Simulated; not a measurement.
# How far is PAW off for VN?

```
CELL_PARAMETERS angstrom
0.00000 2.22145 2.22145
2.22145 0.00000 2.22145
2.22145 2.22145 0.00000
ATOMIC_POSITIONS crystal
V 0.00000 0.00000 0.00000
N 0.25000 0.25000 0.25000
```

Atom numbers follow the list: V1, N2.

The structure comes from a relaxation in the same program, started in the zincblende type, and has space group F-43m. Whether it is a known phase or the ground state wasn't checked.

Other magnetic orders may lie lower; this is the state that the run reached.

Methods: DFT, PBE, PAW with the program's default frozen-core files, scalar-relativistic; DFT, PBE, all-electron LAPW, scalar-relativistic.

For PAW: a Γ-centred 13×13×13 k mesh, Fermi–Dirac smearing of 0.03 eV, cutoff 420 eV, spin-polarised from start moments V1 1.5 μB. LAPW targets a basis error of 1 meV/atom. The runs share mesh, smearing and spin set-up. Plane-wave (PAW) pressures include the program's estimate of the Pulay term.

Stress and pressure are positive in compression.

Levels count from the Fermi level.

PAW results:

| quantity | PAW |
| --- | --- |
| pressure (GPa) | -0.04 |
| moment of the cell (μB) | 0.763 |
| highest filled spin-up level at X (eV) | -1.610 |
| lowest empty spin-up level at X (eV) | 0.505 |
| highest filled spin-up level at U (eV) | -1.702 |
| lowest empty spin-up level at U (eV) | 0.072 |
| highest filled spin-up level at W (eV) | -0.252 |
| lowest empty spin-up level at W (eV) | 0.745 |

(1) What does all-electron LAPW give for the same quantities?

Answers

(1) 
| quantity | LAPW |
| --- | --- |
| pressure (GPa) | -0.01 |
| moment of the cell (μB) | 0.771 |
| highest filled spin-up level at X (eV) | -1.605 |
| lowest empty spin-up level at X (eV) | 0.502 |
| highest filled spin-up level at U (eV) | -1.698 |
| lowest empty spin-up level at U (eV) | 0.071 |
| highest filled spin-up level at W (eV) | -0.250 |
| lowest empty spin-up level at W (eV) | 0.740 |

Run times: of two timed runs behind this (inputs of 2 atoms), the shorter needed 31 s of wall time and the longer 83 s, on one thread of Arm Neoverse V1. Launch command: `dft run input.yaml --threads 1 --pin off --max-ram 3072MiB --backend cpu --events-out ev --progress --plain --runs-dir out`. The hosts were shared, and the program was a development build.
